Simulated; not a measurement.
Below is a relaxed structure of Zr₃O. The cell was found from a structure generator's guess, not taken from experiment.

These are results of DFT PBE, scalar-relativistic, plane waves, PAW, not measurements. Cutoff 420 eV, Γ-centred mesh, Gaussian smearing, no spin polarisation.

```
CELL_PARAMETERS angstrom
-1.64295 2.31380 4.74967
1.64295 -2.31380 4.74967
1.64295 2.31380 -4.74967
ATOMIC_POSITIONS crystal
Zr 0.66251 0.16251 0.50000
Zr 0.33749 0.83749 0.50000
Zr 0.00000 0.50000 0.50000
O 0.50000 0.50000 0.00000
```

Energies over the elements count from the elements' standard structures at the same level (O₂ as a molecule), with no fitted energy shifts.

(1) What space group does it have?

(2) How far does it lie from the elements in energy?

(3) Is it a metal?

Results:

(1) Immm (No. 71). Conventional cell: a = 3.286 Å, b = 4.628 Å, c = 9.499 Å. Zr on a site of symmetry mm2 is surrounded by 2 O at 2.25 Å and 12 Zr at 3.09–3.29 Å; Zr on a site of symmetry mmm has 2 O at 2.31 Å and 12 Zr at 3.21–3.29 Å; around O lie 6 Zr at 2.25–2.31 Å.

(2) −1.33 eV/atom. Whether it is stable depends on the other phases of the system, which aren't compared here.

(3) Yes, bands cross the Fermi level on the 18×18×18 mesh.

The last run used an 18×18×18 mesh for its 4-atom cell and Gaussian smearing of 0.10 eV. Symmetry constrained the relaxation, so the result can be a saddle point.

Wall-clock times with 4 atoms in the input, where recorded: PBE single point (2 runs), 3.8 to 19 s each; PBE cell relaxation, 2.8 min. They ran on one thread of Arm Neoverse V2. Launch command: `dft run input.yaml --threads 1 --pin off --max-ram 3072MiB --backend cpu --events-out ev --progress --plain --runs-dir out`. Each time covers all that its run computed. The hosts were shared with other jobs. The program was a development build.
